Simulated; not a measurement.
H4NF: Quadrupolar parameters

The cell is a structure deposited in the COD, ions relaxed with PBE at fixed cell.

Space group P6_3mc (No. 186); a = 4.4389, c = 7.1635 Å, γ = 120.00°.

| site | Wyckoff | site symmetry | x | y | z |
| --- | --- | --- | --- | --- | --- |
| H1 | 6c | .m. | 0.4623 | 0.5377 | 0.4214 |
| H7 | 2b | 3m. | 0.3333 | 0.6667 | 0.2260 |
| N | 2b | 3m. | 0.3333 | 0.6667 | 0.3728 |
| F | 2b | 3m. | 0.3333 | 0.6667 | 0.9952 |

One atom of each set is listed.

Computed with an electronic-structure code: DFT, r2SCAN, plane waves and PAW, scalar-relativistic, 500 eV cutoff, Γ-centred 5×5×3 k-points, Fermi–Dirac smearing 0.02 eV.

C_Q = eQV_zz/h, which is 24.18 MHz for Q = 1 b and V_zz = 10²¹ V/m²; η = (V_xx − V_yy)/V_zz.

2H: I = 1, Q = 2.858 mb; ¹⁴N: I = 1, Q = 20.44 mb. Quadrupole moments are those of Pyykkö's year-2017 table.

```json
{"site": "H1", "atoms": "6", "first shell": "1 N at 1.05 Å; also 1 F at 1.66 Å", "V_xx, V_yy, V_zz (10²¹ V/m²)": "-1.11, -1.11, 2.21", "η": "0.00", "C_Q (MHz)": "0.153"}
{"site": "H7", "atoms": "2", "first shell": "1 N at 1.05 Å; also 1 F at 1.65 Å", "V_xx, V_yy, V_zz (10²¹ V/m²)": "-1.10, -1.10, 2.20", "η": "0.00", "C_Q (MHz)": "0.152"}
{"site": "N", "atoms": "2", "first shell": "4 H at 1.05 Å", "V_xx, V_yy, V_zz (10²¹ V/m²)": "0.012, 0.012, -0.024", "η": "0.00", "C_Q (MHz)": "-0.012"}
{"site": "F", "atoms": "2", "first shell": "4 N at 2.70–2.71 Å; also 4 H at 1.65–1.66 Å", "V_xx, V_yy, V_zz (10²¹ V/m²)": "0.028, 0.028, -0.056", "η": "0.00", "C_Q (MHz)": "–"}
```

An axis of threefold or higher order runs through H7, N and F, so V_zz lies along it and η is zero. At H1 V_zz points along its bond to N (within 1°).

F has no stable isotope with a ground-state quadrupole moment in the table, so no C_Q is given.

The largest force is 0.4 eV/Å, so the atoms aren't at the calculated equilibrium and relaxing them would move these values. The lattice is static: at room temperature ammonium may turn and average the couplings of its hydrogen. The entry's hydrogen positions were far off; the other atoms hardly move on relaxation.

Timing: the run behind this (12 atoms in its input) took 11 s of wall time on one thread of Arm Neoverse V2. The command was `dft run input.yaml --threads 1 --pin off --max-ram 2560MiB --backend cpu --events-out ev --progress --plain --runs-dir out`. The host was shared, so the time is rough. The program was a development build.
